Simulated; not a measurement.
**PaAs (rocksalt structure)**

Computed with an electronic-structure code (plane waves, PAW, 420 eV cutoff): PBE, scalar-relativistic, collinear spin, 10×10×10 k-mesh, Gaussian smearing of 0.05 eV. The datasets are the program's generated set soft_2.

```yaml
crystal:
  lattice:
    - [0.00000, 2.89458, 2.89458]
    - [2.89458, 0.00000, 2.89458]
    - [2.89458, 2.89458, 0.00000]
  atoms:
    - { symbol: Pa, position: [0.50000, 0.50000, 0.50000] }
    - { symbol: As, position: [0.00000, 0.00000, 0.00000] }
```

The cell was built from a prototype; rock salt is the usual structure of such lanthanide and actinide compounds.

Magnetic state: non-magnetic, site spin moments none.

The run above is the reference. The same cell was run again with other input settings; several of them aren't fit for production, so the rows show the settings' effect and aren't properties of the material.

```tsv
keys changed	outcome	ΔE (meV/atom)	P (GPa)	gap on the mesh (eV)	cell moment (μB)	largest force component (eV/Å)	SCF iterations	rough core-seconds	new warnings
none (reference)	converged	0.0	0.0	metal	0.00	0.000	–	–	–
scf.occupations.method: "gaussian" → "fermi_dirac"; scf.occupations.width: 0.05 → 0.025; hamiltonian.hubbard: {"sites": [{"species": "Pa", "l": "f", "u_eff": 1.0}], "double_counting": "fll"}	converged	–	0.0	metal	0.00	0.000	21	19	filled band counts differ across k points
accuracy: "high"	converged	0.0	0.0	metal	0.00	0.000	12	10	–
```

ΔE is the energy with the smearing extrapolated to zero. It is left out where the change alters the Hamiltonian or the spin treatment. The varied runs start from atomic densities (corrected by the program's trained start where that serves), with the default search for lower states unless a row changes it.

What happens with these changes: scf.occupations.width: 0.05 → null; scf.occupations.method: "gaussian" → "tetrahedron"; hamiltonian.xc: "pbe" → "r2scan"; kpoints.mp_grid.grid: [10, 10, 10] → [15, 15, 15]?

outcome converged, P (GPa) -0.5, gap on the mesh (eV) metal, cell moment (μB) 0.00, largest force component (eV/Å) 0.000, SCF iterations 25, rough core-seconds 70, new warnings band table not solved further; cutoff below recommended; stability check not made; tetrahedron derivatives may miss energy slope.

What happens with these changes: scf.occupations.width: 0.05 → 0.001?

outcome converged, ΔE (meV/atom) 0.1, P (GPa) 0.0, gap on the mesh (eV) metal, cell moment (μB) 0.01, largest force component (eV/Å) 0.000, SCF iterations 18, rough core-seconds 90.

5 further runs (cut off, refused for memory, with changed atoms or starts, or in doubt) are left out.

Of the reference: For elements this heavy, spin–orbit coupling would shift levels and gaps; it isn't included here.

Hardware used for the timed runs behind this: 2 threads of Arm Neoverse V1. The hosts were shared, and the program was a development build.
